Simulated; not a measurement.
This run works on a generated trial structure, not on a known crystal.

Input and command of a plane-wave DFT calculation:

```yaml
crystal:
  lattice:
    - [6.45071128, 0.0, 0.0]
    - [-3.22535564, 5.58647984, 0.0]
    - [0.0, 0.0, 6.0939075]
  atoms:
    - { symbol: As, position: [0.34153621, 0.0, 0.75117821] }
    - { symbol: As, position: [0.0, 0.34153621, 0.75117821] }
    - { symbol: As, position: [0.0, 0.65846379, 0.24882179] }
    - { symbol: As, position: [0.65846379, 0.65846379, 0.75117821] }
    - { symbol: As, position: [0.65846379, 0.0, 0.24882179] }
    - { symbol: As, position: [0.34153621, 0.34153621, 0.24882179] }
    - { symbol: Se, position: [0.66666667, 0.33333333, 0.0] }
    - { symbol: Se, position: [0.33333333, 0.66666667, 0.0] }
basis:
  ecutwfc: 420
kpoints:
  mp_grid: { grid: [3, 3, 3] }
hamiltonian:
  xc: pbe
scf:
  occupations: { method: gaussian, width: 0.2 }
  lower_state_search: "off"
output:
  forces: true
  stress: true
  eigenvalues: true
relax:
  adjacent_minimum: "off"
  f_tol: 0.08
  max_steps: 16
  cell: { stress_tol: 0.8 }
```

```bash
dft run input.yaml --threads 1 --pin off --max-ram 2560MiB --backend cpu --events-out ev --progress --plain --runs-dir out
```

Processor: AMD EPYC 7571, 1 thread, on a host shared with other jobs.

Task: How long does it run, and how much memory does it take?

Result: About 2.8 min, peak memory 0.57 GiB. It solves 74 bands at 7 k points (after reduction by symmetry) with about 3689 plane waves (on the last cell), in 64 SCF iterations over 10 ionic steps.
